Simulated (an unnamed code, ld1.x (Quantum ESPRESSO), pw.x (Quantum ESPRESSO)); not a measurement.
# V (bcc): variants of one PAW potential in the solid

```json
{
  "Element": "V (Z = 23)",
  "Generator": "ld1.x (Quantum ESPRESSO) 7.5",
  "Type": "PAW",
  "Functional": "PBE",
  "Relativity": "scalar-relativistic",
  "Frozen core": "[Ne] 3s2",
  "Valence charge": "11",
  "Reference configuration": "3p6 3d3.5 4s1.5 4p0",
  "Partial waves": "4s (bound): rcut 2.00, rcutus 2.70 bohr; 4s channel at 2.95 Ry: rcut 2.00, rcutus 2.70 bohr; 3p (bound): rcut 1.40, rcutus 1.75 bohr; 4p (bound, empty): rcut 1.40, rcutus 1.75 bohr; 3d (bound): rcut 1.25, rcutus 1.60 bohr; 3d channel at 0.3 Ry: rcut 1.25, rcutus 1.60 bohr",
  "Local potential": "all-electron potential smoothed inside 2.30 bohr (lloc = -1)",
  "Core correction": "Bessel-smoothed model core inside 1.50 bohr",
  "Augmentation charge": "BESSEL, radius 1.00 bohr"
}
```

Crystal test: bcc V in pw.x 7.5, no spin, 15³ k-points, Fermi–Dirac smearing 0.01 Ry, cutoffs set for each file from its atomic test. The reference is all-electron LAPW (unnamed code) with the same functional, mesh and smearing; V0 and B0 come from Birch–Murnaghan fits to the pressures at five volumes. Errors are pseudo minus all-electron; Δ is the rms difference of the E(V) curves that follow from these fits, minima aligned, over ±6 % about the mean V0. Mesh and smearing are coarse, so the numbers serve the comparison and aren't converged zero-temperature values; the lattice is a test structure that the element need not adopt.

All-electron: a0 = 3.000 Å (V0 = 13.50 Å³/atom), B0 = 179.4 GPa.

Base: The largest radius (2.70 bohr) exceeds half the bond length (2.45 bohr), so the spheres overlap, which is one possible source of error among others. Atomic configuration tests: 1 of 7 tests not solved or not reliable.

1 further variants are left out: they gave no file fit for a test, a broken result, the same result as the base, or pressures whose basis-set error rivals the error shown.

```csv
change,cutoffs (Ry),pw.x,a0 (Å),a0 error (%),B0 error (%),Δ (meV/atom),mean pressure error (GPa)
base,85/680,converged,3.002,+0.07,+0.8,1.1,+0.41
local potential all-electron potential smoothed inside 1.74 bohr (lloc = -1),85/680,converged,2.998,-0.06,+1.7,1.0,-0.32
local potential all-electron potential smoothed inside 2.62 bohr (lloc = -1),85/680,converged,3.008,+0.28,+1.2,4.5,+1.62
local potential all-electron potential smoothed inside 3.14 bohr (lloc = -1),85/680,converged,3.021,+0.72,+2.3,11.8,+4.33
```

Q: Give the row for: local potential all-electron potential smoothed inside 1.22 bohr (lloc = -1).

A: pw.x: failed (cdiaghg: S matrix not positive definite).

Run times: 5 of the runs behind this needed 2.1 to 3 s of wall time each (median 2.7 s), on one thread of Intel Xeon Platinum 8488C. The hosts were shared, so the times are rough.
